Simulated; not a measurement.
Every step of a relaxation of GaSb (wurtzite type)

DFT, PBE, PAW with the program's default frozen-core files, scalar-relativistic; a Γ-centred 9×9×5 k mesh, Fermi–Dirac smearing of 0.08 eV, no spin polarisation. The run relaxes cell and atoms at a target pressure of 4.7 GPa.

Command: `dft run input.yaml --threads 1 --pin off --max-ram 3584MiB --backend cpu --events-out ev --progress --plain --runs-dir out` It took 29 s on 1 thread of Intel(R) Xeon(R) 6975P-C (Granite Rapids), on a shared host, peak memory 0.48 GiB.

PAW: frozen-core files, cutoff 420 eV; forces are relaxed below 0.005 eV/Å.

Each step lists its enthalpy F + pV a cell above the last geometry, the pressure, the cell vectors (Å), and Cartesian positions (Å) with forces (eV/Å).

The first step:

```
step 1  dH = 32.40 meV  P = 7.27 GPa
  cell 4.2207 0.0000 0.0000  -2.1104 3.6553 0.0000  0.0000 0.0000 6.8798
  Ga 0.0000 2.4369 0.0000   0.0000 0.0000 0.0275
  Ga 2.1104 1.2184 3.4399   0.0000 0.0000 0.0275
  Sb 0.0000 2.4369 2.5868   0.0000 0.0000 -0.0275
  Sb 2.1104 1.2184 6.0267   0.0000 0.0000 -0.0275
```

Spin–orbit coupling is left out, which matters for the heavy atoms.

Where does the relaxation end, and by which steps?

After 4 geometries, with conventional a, b, c = 4.254, 4.254, 7.019 Å, at 27.500 Å³/atom (+3.64 % against the start) in space group P6_3mc, with a shortest distance of 2.611 Å. The further steps:
```
step 2  dH = 10.28 meV  P = 3.52 GPa
  cell 4.2675 0.0000 0.0000  -2.1337 3.6958 0.0000  0.0000 0.0000 7.1049
  Ga 0.0000 2.4638 0.0165   0.0000 0.0000 -0.0555
  Ga 2.1337 1.2319 3.5689   0.0000 0.0000 -0.0555
  Sb 0.0000 2.4638 2.6550   0.0000 0.0000 0.0555
  Sb 2.1337 1.2319 6.2074   0.0000 0.0000 0.0555
step 3  dH = 0.10 meV  P = 4.60 GPa
  cell 4.2564 0.0000 0.0000  -2.1282 3.6861 0.0000  0.0000 0.0000 7.0214
  Ga 0.0000 2.4574 0.0080   0.0000 0.0000 0.0056
  Ga 2.1282 1.2287 3.5187   0.0000 0.0000 0.0056
  Sb 0.0000 2.4574 2.6321   0.0000 0.0000 -0.0056
  Sb 2.1282 1.2287 6.1428   0.0000 0.0000 -0.0056
step 4  dH = 0.00 meV  P = 4.70 GPa
  cell 4.2540 0.0000 0.0000  -2.1270 3.6840 0.0000  0.0000 0.0000 7.0190
  Ga 0.0000 2.4560 0.0086   0.0000 0.0000 -0.0020
  Ga 2.1270 1.2280 3.5181   0.0000 0.0000 -0.0020
  Sb 0.0000 2.4560 2.6306   0.0000 0.0000 0.0020
  Sb 2.1270 1.2280 6.1401   0.0000 0.0000 0.0020
step 5  dH = -0.88 meV  P = 4.69 GPa  (same geometry on a basis chosen anew; earlier energies don't compare to the last digit)
  cell 4.2540 0.0000 0.0000  -2.1270 3.6840 0.0000  0.0000 0.0000 7.0190
  Ga 0.0000 2.4560 0.0086   0.0000 0.0000 -0.0020
  Ga 2.1270 1.2280 3.5181   0.0000 0.0000 -0.0020
  Sb 0.0000 2.4560 2.6306   0.0000 0.0000 0.0020
  Sb 2.1270 1.2280 6.1401   0.0000 0.0000 0.0020
```
